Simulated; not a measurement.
**17O NMR of paramagnetic MnO2**

Aim: the shifts that the unpaired electrons of Mn give to the NMR lines of 17O in MnO2 at 298 K.

Calculated with an electronic-structure code; DFT, PBEsol+U, plane-wave PAW, default files (PAW set soft_2), collinear spin, scalar-relativistic.

## 1. The structure

The cell holds 12 atoms: 4 Mn and 8 O. Its edges and angles: a = 2.855 Å, b = 7.015 Å, c = 7.020 Å, α = 87.7°, β = 78.3°, γ = 78.3°.

The cell is a computed entry of the Materials Project; it need not be the form that is stable at ambient conditions. The atoms were relaxed beforehand at this level of theory at fixed cell, with all moments parallel.

## 2. Saturated spin state

With all Mn moments parallel, the spin density at each nucleus is that of the fully magnetised paramagnet. A Hubbard U holds the open shell closer to the ion than the plain functional does, which changes how much spin reaches the ligands.

input.yaml

```yaml
crystal:
  lattice:
    - [2.8546976563, 0.0, 0.0]
    - [1.4262526704, 6.8688057717, 0.0]
    - [1.4272155084, -0.0065141233, 6.8729142328]
  atoms:
    - { symbol: Mn, position: [0.3323391478, 0.8188617646, 0.0164320541], spin: 3.0 }
    - { symbol: Mn, position: [0.1514125199, 0.5160994039, 0.6810813232], spin: 3.0 }
    - { symbol: Mn, position: [0.8485874801, 0.4839005961, 0.3189186768], spin: 3.0 }
    - { symbol: Mn, position: [0.6676608522, 0.1811382354, 0.9835679459], spin: 3.0 }
    - { symbol: O, position: [0.6551774599, 0.6423658497, 0.547379787] }
    - { symbol: O, position: [0.702243703, 0.9531647727, 0.1423919288] }
    - { symbol: O, position: [0.3448225401, 0.3576341503, 0.452620213] }
    - { symbol: O, position: [0.297756297, 0.0468352273, 0.8576080712] }
    - { symbol: O, position: [0.0428858581, 0.2927236841, 0.1215651833] }
    - { symbol: O, position: [0.3348093349, 0.6223253353, 0.2080905608] }
    - { symbol: O, position: [0.6651906651, 0.3776746647, 0.7919094392] }
    - { symbol: O, position: [0.9571141419, 0.7072763159, 0.8784348167] }
magnetization:
  spin_polarized: true
kpoints:
  mp_grid: { grid: [7, 3, 3] }
scf:
  lower_state_search: "off"
  occupations: { method: fermi_dirac, width: 0.02 }
hamiltonian:
  xc: pbesol
  hubbard: [{ species: Mn, l: d, u_eff: 3.9 }]
output:
  efg:
    contact_densities: true
    quadrupole_moments_barn: { Mn: 0.33, O: -0.02558 }
  forces: false
  write_density: true
  write_potential: true
  elf: true
  volumetric_format: npy
```

Launch:

```sh
$ dft run input.yaml --threads 4 --pin off --max-ram 8192MiB --backend cpu --events-out ev --progress --plain --runs-dir out
```

Numbers of over 12 decimals in the logs are rounded to 6 here.

The log of the run:

```text
[a pick of lines, long numbers rounded; other set-up, energy and force rows are left out]
Functional definition: PBEsol
Crystal: 12 atoms, lattice volume = 134.767 Å³
Basis set: ecut = 420 eV, 2641 PW (Γ)
Symmetry: 2 space group operations
Magnetic group: BNS 2.4 (UNI 4), of the structure as read, at distance tolerance 5.1e-5 Å
k-points: 32 of 63
Functional: x = pbesol(κ = 0.804, μ = 0.123457), c = pbesol(β = 0.046)
SCF iter   1: F=—  HF=-19955.728558 eV  |F-HF|=—  |Δ(HF+E_count)|=         —  Δρ=1.46e-1 (↑1.46e-1 ↓8.27e-2)  dr2=7.36e1  dr2_m=2.11e0  M=11.962 μB ∫|m|=13.507 μB  β_m=0.30  ethr=3.10e-3  ⟨swp⟩=7.5  Hψ=17631  notcnv=0  defer=12
preconditioner: auto → none  [metal: Δε(μ)=0.025 eV  Ē_g=10.637 eV  σ=0.020 eV  W_gap=0.28  n_scr=32 (ndim 8)  ℏωp=27.9 eV  f_vac=0.155  D(μ)=1.38/eV (n_scr^D=8)  sad-step TF]
SCF iter   2: F=—  HF=-19950.023928 eV  |F-HF|=—  |Δ(HF+E_count)|=    5.70e0  Δρ=6.39e-2 (↑4.03e-2 ↓6.39e-2)  dr2=5.98e0  dr2_m=1.48e0  M=12.000 μB ∫|m|=13.994 μB  β_m=0.30  ethr=3.10e-3  ⟨swp⟩=3.2  Hψ=10346  notcnv=0  defer=510
preconditioner: auto → Resta (q_TF=auto, 2.629 Å⁻¹)  ε∞=6.8  [insulator: Δε(μ)=0.714 eV  Ē_g=11.594 eV  σ=0.020 eV  W_gap=1.00  n_scr=32 (ndim 8)  ℏωp=27.9 eV  f_vac=0.149  D(μ)=0.00/eV (n_scr^D=0)  ε∞_Penn≈6.8]
SCF iter   3: F=—  HF=-19950.437520 eV  |F-HF|=—  |Δ(HF+E_count)|=   4.14e-1  Δρ=3.33e-2 (↑3.33e-2 ↓3.10e-2)  dr2=1.73e0  dr2_m=9.45e-1  M=12.000 μB ∫|m|=14.158 μB  β_m=0.42  ethr=3.10e-3  ⟨swp⟩=3.1  Hψ=7387  notcnv=0  defer=508
SCF iter   4: F=—  HF=-19951.210507 eV  |F-HF|=—  |Δ(HF+E_count)|=   7.73e-1  Δρ=2.47e-2 (↑1.66e-2 ↓2.47e-2)  dr2=1.22e0  dr2_m=1.96e-1  M=12.000 μB ∫|m|=14.073 μB  β_m=0.53  ethr=1.60e-3  ⟨swp⟩=2.2  Hψ=5544  notcnv=0  defer=501
SCF iter   5: F=—  HF=-19951.479638 eV  |F-HF|=—  |Δ(HF+E_count)|=   2.69e-1  Δρ=6.19e-3 (↑6.19e-3 ↓3.10e-3)  dr2=1.26e-1  dr2_m=1.10e-2  M=12.000 μB ∫|m|=14.018 μB  β_m=0.76  ethr=1.13e-3  ⟨swp⟩=3.5  Hψ=8270  notcnv=0  defer=501
SCF iter   6: F=—  HF=-19951.481595 eV  |F-HF|=—  |Δ(HF+E_count)|=   1.96e-3  Δρ=2.51e-3 (↑1.88e-3 ↓2.51e-3)  dr2=4.66e-2  dr2_m=6.87e-4  M=12.000 μB ∫|m|=13.888 μB  β_m=0.88  ethr=1.17e-4  ⟨swp⟩=2.7  Hψ=6933  notcnv=0  defer=492
SCF iter   7: F=—  HF=-19951.491567 eV  |F-HF|=—  |Δ(HF+E_count)|=   9.97e-3  Δρ=3.02e-3 (↑3.02e-3 ↓2.63e-3)  dr2=4.32e-2  dr2_m=4.12e-4  M=12.000 μB ∫|m|=13.822 μB  β_m=0.73  ethr=4.31e-5  ⟨swp⟩=3.5  Hψ=7587  notcnv=0  defer=466
SCF iter   8: F=—  HF=-19951.488266 eV  |F-HF|=—  |Δ(HF+E_count)|=   3.30e-3  Δρ=7.88e-4 (↑7.88e-4 ↓5.35e-4)  dr2=3.87e-3  dr2_m=5.34e-5  M=12.000 μB ∫|m|=13.799 μB  β_m=0.72  ethr=4.00e-5  ⟨swp⟩=3.0  Hψ=7252  notcnv=0  defer=448
SCF iter   9: F=—  HF=-19951.490693 eV  |F-HF|=—  |Δ(HF+E_count)|=   2.43e-3  Δρ=3.74e-4 (↑3.74e-4 ↓2.79e-4)  dr2=7.58e-4  dr2_m=1.13e-5  M=12.000 μB ∫|m|=13.775 μB  β_m=0.86  ethr=3.58e-6  ⟨swp⟩=2.3  Hψ=6701  notcnv=0  defer=424
SCF iter  10: F=—  HF=-19951.492342 eV  |F-HF|=—  |Δ(HF+E_count)|=   1.65e-3  Δρ=3.48e-4 (↑3.48e-4 ↓2.80e-4)  dr2=4.79e-4  dr2_m=1.07e-5  M=12.000 μB ∫|m|=13.771 μB  β_m=0.77  ethr=7.01e-7  ⟨swp⟩=2.1  Hψ=6944  notcnv=0  defer=424
SCF iter  11: F=—  HF=-19951.492498 eV  |F-HF|=—  |Δ(HF+E_count)|=   1.56e-4  Δρ=2.42e-4 (↑2.42e-4 ↓1.96e-4)  dr2=2.25e-4  dr2_m=7.04e-6  M=12.000 μB ∫|m|=13.772 μB  β_m=0.68  ethr=4.44e-7  ⟨swp⟩=2.0  Hψ=6803  notcnv=0  defer=424
SCF iter  12: F=—  HF=-19951.492610 eV  |F-HF|=—  |Δ(HF+E_count)|=   1.11e-4  Δρ=8.65e-5 (↑7.73e-5 ↓8.65e-5)  dr2=3.19e-5  dr2_m=1.45e-6  M=12.000 μB ∫|m|=13.773 μB  β_m=0.79  ethr=2.09e-7  ⟨swp⟩=2.0  Hψ=5414  notcnv=0  defer=424
SCF iter  13: F=—  HF=-19951.492635 eV  |F-HF|=—  |Δ(HF+E_count)|=   2.53e-5  Δρ=8.03e-5 (↑8.03e-5 ↓3.23e-5)  dr2=1.57e-5  dr2_m=7.47e-7  M=12.000 μB ∫|m|=13.776 μB  β_m=0.68  ethr=2.95e-8  ⟨swp⟩=2.1  Hψ=6349  notcnv=0  defer=424
SCF iter  14: F=—  HF=-19951.492634 eV  |F-HF|=—  |Δ(HF+E_count)|=   6.81e-7  Δρ=1.34e-5 (↑1.34e-5 ↓5.04e-6)  dr2=2.43e-7  dr2_m=7.49e-8  M=12.000 μB ∫|m|=13.776 μB  β_m=0.79  ethr=1.45e-8  ⟨swp⟩=2.2  Hψ=5875  notcnv=0  defer=424
iter 15 met the thresholds in force, and the SCF goes on: an eigenvalue changes by 0.16 meV, over its tolerance of 0.07 meV (output.eigenvalues, Limitations)
SCF iter  15: F=-19951.492634 eV  HF=-19951.492634 eV  |F-HF|=4.88e-9  |Δ(HF+E_count)|=   2.99e-7  Δρ=5.65e-6 (↑3.51e-6 ↓5.65e-6)  dr2=4.52e-8  dr2_m=1.54e-8  M=12.000 μB ∫|m|=13.777 μB  β_m=0.90  ethr=9.26e-11  ⟨swp⟩=13.1  Hψ=17472  notcnv=0
iter 16 met the thresholds in force, and the SCF goes on: an eigenvalue changes by 0.58 meV, over its tolerance of 0.50 meV (output.eigenvalues, Limitations)
SCF iter  16: F=-19951.492634 eV  HF=-19951.492634 eV  |F-HF|=7.51e-8  |Δ(HF+E_count)|=   4.25e-8  Δρ=4.90e-6 (↑4.90e-6 ↓3.51e-6)  dr2=8.42e-8  dr2_m=3.49e-9  M=12.000 μB ∫|m|=13.777 μB  β_m=1.00  ethr=4.19e-11  ⟨swp⟩=2.2  Hψ=12733  notcnv=0
SCF iter  17: F=-19951.492633 eV  HF=-19951.492635 eV  |F-HF|=1.89e-6  |Δ(HF+E_count)|=   3.02e-7  Δρ=1.89e-5 (↑1.89e-5 ↓1.37e-5)  dr2=1.97e-6  dr2_m=1.47e-8  M=12.000 μB ∫|m|=13.777 μB  β_m=1.00  ethr=4.19e-11  ⟨swp⟩=3.0  Hψ=9510  notcnv=0  κ⁻¹=1.0e0(r=1)
SCF iter  18: F=-19951.492634 eV  HF=-19951.492634 eV  |F-HF|=2.84e-8  |Δ(HF+E_count)|=   3.08e-7  Δρ=2.27e-6 (↑2.27e-6 ↓1.48e-6)  dr2=3.07e-8  dr2_m=4.59e-10  M=12.000 μB ∫|m|=13.777 μB  ethr=4.19e-11  ⟨swp⟩=1.4  Hψ=14907  notcnv=0
SCF 1 converged in 18 iterations: F = -19951.492634 eV  dr2 = 3.07e-8
SCF converged after 18 iterations
an eigenvalue changed by more than its tolerance at an iteration that met the thresholds in force, so the SCF went on 2 times, its first undamped step at iteration 16: the last check found none over its tolerance
Magnetization: 12.0000 μB (60.0000 up, 48.0000 down)
Absolute magnetization: 13.8053 μB (∫|ρ↑−ρ↓|, with the PAW one-centre terms)
Per-site moments (μB) at R_I (Å): [(2.705879, 0.774213), (2.705897, 0.774218), (2.705897, 0.774218), (2.705879, 0.774213), (-0.137065, 0.786504), (-0.137141, 0.786578), (-0.137065, 0.786504), (-0.137141, 0.786578), (-0.024740, 0.774213), (-0.025357, 0.774218), (-0.025357, 0.774218), (-0.024740, 0.774213)]
Free energy (F): -19951.492634 eV
Fermi energy:    7.576200 eV
--- PAW observables at the nuclei: V_zz in 10²¹ V/m², potentials from the cell's mean, atoms counted from 1 ---
  atom   1  Mn V_zz =    +1.026289   η = 0.3164   by run symmetry: allowed   C_q = +8.1891 MHz
            electrostatic potential = -3024.861815 V   contact ρ = 87598.393934 e/Å³   contact ρ_s (e/Å³): all electrons -1.618558, valence +5.364705
  atom   2  Mn V_zz =    +1.020440   η = 0.3404   by run symmetry: allowed   C_q = +8.1425 MHz
            electrostatic potential = -3024.861021 V   contact ρ = 87598.396824 e/Å³   contact ρ_s (e/Å³): all electrons -1.618143, valence +5.365136
  atom   3  Mn V_zz =    +1.020440   η = 0.3404   by run symmetry: allowed   C_q = +8.1425 MHz
            electrostatic potential = -3024.861021 V   contact ρ = 87598.396824 e/Å³   contact ρ_s (e/Å³): all electrons -1.618143, valence +5.365136
  atom   4  Mn V_zz =    +1.026289   η = 0.3164   by run symmetry: allowed   C_q = +8.1891 MHz
            electrostatic potential = -3024.861815 V   contact ρ = 87598.393934 e/Å³   contact ρ_s (e/Å³): all electrons -1.618558, valence +5.364705
  atom   5  O  V_zz =    -3.535755   η = 0.1993   by run symmetry: allowed   C_q = +2.1869 MHz
            electrostatic potential = -621.450235 V   contact ρ = 2146.009093 e/Å³   contact ρ_s (e/Å³): all electrons +0.286479, valence +0.019689
  atom   6  O  V_zz =    -3.532456   η = 0.1996   by run symmetry: allowed   C_q = +2.1849 MHz
            electrostatic potential = -621.450725 V   contact ρ = 2146.010621 e/Å³   contact ρ_s (e/Å³): all electrons +0.286430, valence +0.019522
  atom   7  O  V_zz =    -3.535755   η = 0.1993   by run symmetry: allowed   C_q = +2.1869 MHz
            electrostatic potential = -621.450235 V   contact ρ = 2146.009093 e/Å³   contact ρ_s (e/Å³): all electrons +0.286479, valence +0.019689
  atom   8  O  V_zz =    -3.532456   η = 0.1996   by run symmetry: allowed   C_q = +2.1849 MHz
            electrostatic potential = -621.450725 V   contact ρ = 2146.010621 e/Å³   contact ρ_s (e/Å³): all electrons +0.286430, valence +0.019522
  atom   9  O  V_zz =   -10.601819   η = 0.2849   by run symmetry: allowed   C_q = +6.5575 MHz
            electrostatic potential = -621.674494 V   contact ρ = 2143.431623 e/Å³   contact ρ_s (e/Å³): all electrons -0.016916, valence -0.064620
  atom  10  O  V_zz =   -10.574545   η = 0.2857   by run symmetry: allowed   C_q = +6.5406 MHz
            electrostatic potential = -621.673685 V   contact ρ = 2143.441381 e/Å³   contact ρ_s (e/Å³): all electrons -0.012861, valence -0.061896
  atom  11  O  V_zz =   -10.574545   η = 0.2857   by run symmetry: allowed   C_q = +6.5406 MHz
            electrostatic potential = -621.673685 V   contact ρ = 2143.441381 e/Å³   contact ρ_s (e/Å³): all electrons -0.012861, valence -0.061896
  atom  12  O  V_zz =   -10.601819   η = 0.2849   by run symmetry: allowed   C_q = +6.5575 MHz
            electrostatic potential = -621.674494 V   contact ρ = 2143.431623 e/Å³   contact ρ_s (e/Å³): all electrons -0.016916, valence -0.064620
--- Band table (eV; the first three rows and the last of 64) ---
  k-point 0 ↑: bands = ["-74.4982", "-74.4969", "-74.4893", "-74.4890", "-43.3583", "-43.3433", "-43.3088", "-43.3085", "-43.2940", "-43.2896", "-43.2812", "-43.2811", "-43.2505", "-43.2482", "-43.2480", "-43.2346", "-12.1251", "-11.3928", "-10.8173", "-10.8165", "-10.1032", "-10.0631", "-9.9687", "-9.9679", "-0.4623", "-0.4601", "-0.0412", "-0.0057", "0.2779", "1.1117", "1.2596", "1.2598", "1.4105", "1.6304", "1.633 [...]
  k-point 1 ↑: bands = ["-74.4979", "-74.4972", "-74.4893", "-74.4889", "-43.3549", "-43.3475", "-43.3088", "-43.3087", "-43.2928", "-43.2906", "-43.2809", "-43.2798", "-43.2536", "-43.2494", "-43.2426", "-43.2365", "-11.9989", "-11.6298", "-10.8151", "-10.7324", "-10.0871", "-10.0581", "-9.9724", "-9.9527", "-0.5658", "-0.4653", "-0.0454", "-0.0019", "0.4084", "0.8837", "1.2222", "1.2415", "1.5092", "1.7024", "1.732 [...]
  k-point 2 ↑: bands = ["-74.4979", "-74.4972", "-74.4891", "-74.4891", "-43.3549", "-43.3475", "-43.3090", "-43.3085", "-43.2928", "-43.2906", "-43.2808", "-43.2799", "-43.2536", "-43.2492", "-43.2428", "-43.2364", "-11.9990", "-11.6292", "-10.8155", "-10.7333", "-10.0855", "-10.0587", "-9.9721", "-9.9532", "-0.5656", "-0.4658", "-0.0467", "-0.0008", "0.4089", "0.8837", "1.2223", "1.2416", "1.5087", "1.7042", "1.731 [...]
  k-point 31 ↓: bands = ["-70.9939", "-70.9937", "-70.9918", "-70.9915", "-40.0725", "-40.0689", "-40.0676", "-40.0674", "-39.9159", "-39.9157", "-39.8965", "-39.8964", "-39.7632", "-39.7586", "-39.7575", "-39.7568", "-10.6924", "-10.6870", "-10.3918", "-10.3586", "-10.3155", "-10.1046", "-10.0955", "-10.0949", "1.3046", "1.5893", "1.6092", "1.8863", "1.9511", "2.2642", "2.3057", "2.4924", "2.5232", "2.7779", "3.0917 [...]
Occupation matrices written to <dir>
```

Elapsed: 22 s, on 4 threads of Arm Neoverse V2, shared host; peak memory 0.9 GiB; 82 s of CPU time.

The cell holds 12.00 μB on 4 Mn, so S = 1.50. The contact field is B = (2μ₀/3) μB ρ_s, 7.769 T for 1 e/Å³, and A_iso = γB/(2πS) sums over all ions. The valence part leaves out the polarisation of the shells that the files keep in the core (H has none; for Li and Na most or all inner electrons count as valence):

```
site  atom  atoms in cell                       links to Mn  field (T)  valence part (T)  A_iso (MHz)
O(1)     5              4          bonded to 3 Mn at 1.91 Å       2.23             0.153        -8.57
O(2)     9              2  bonded to 3 Mn at 1.88 to 1.89 Å     -0.131            -0.502        0.506
O(3)    10              2  bonded to 3 Mn at 1.88 to 1.89 Å    -0.0999            -0.481        0.385
```

Spin density in the ac plane of the conventional cell at fractional y = 0.000, with atoms of Mn and O within 0.2 Å of it.

Ten even steps from '0' (-0.2 e/Å³) to '9' (5.6 e/Å³), each cell a mean:
```
000038820000000000000000000000036410000
000135200000000000000000000000022000000
000111000000000000000000000000000000000
000000000000000000000000000000000000000
000000000000000000000000000000000000000
000000000000012210000000000000000000000
000000000000256200000000000000000000000
000000000002894100000000000000000000000
000000000014631000000000000000000000000
000000000012100000000000000000000000000
000000000000000000000000000000000000000
000000000000000000000000000000000000000
000000000000000000000000000000000000000
000000000000000000000000000010000000000
000000000000000000000000001321000000000
000000000000000000000000138620000000000
000000000000000000000001388300000000000
000000000000000000000001341000000000000
000000000000000000000001100000000000000
000000000000000000000000000000000000000
000000000000000000000000000000000001000
000000011000000000000000000000000121000
000001231000000000000000000000002661000
000014851000000000000000000000027941000
```
Columns run along a (13.7 Å), rows up along c (9.7 Å), edges of the conventional cell, whose origin can differ from the input's. Atoms in or near the plane, at fractional coordinates: Mn at (0.15, 0.98), Mn at (0.67, 0.32), Mn at (0.33, 0.68), Mn at (0.85, 0.02), O at (0.30, 0.45), O at (0.66, 0.86), O at (0.70, 0.55), O at (0.34, 0.14), O at (0.34, 0.88), O at (0.96, 0.79), O at (0.04, 0.21), O at (0.66, 0.12).

(Part 1 of 2 ends here.)

[Logs are printed without paths, hosts, clocks, repeated set-up lines and the standing remarks that a program may print on its own settings, such as how far it seeks lower states.]

[Hosts, paths, dates, database ids (printed as entryN), source tags and the programs' standing remarks are cut or masked in the printed files.]
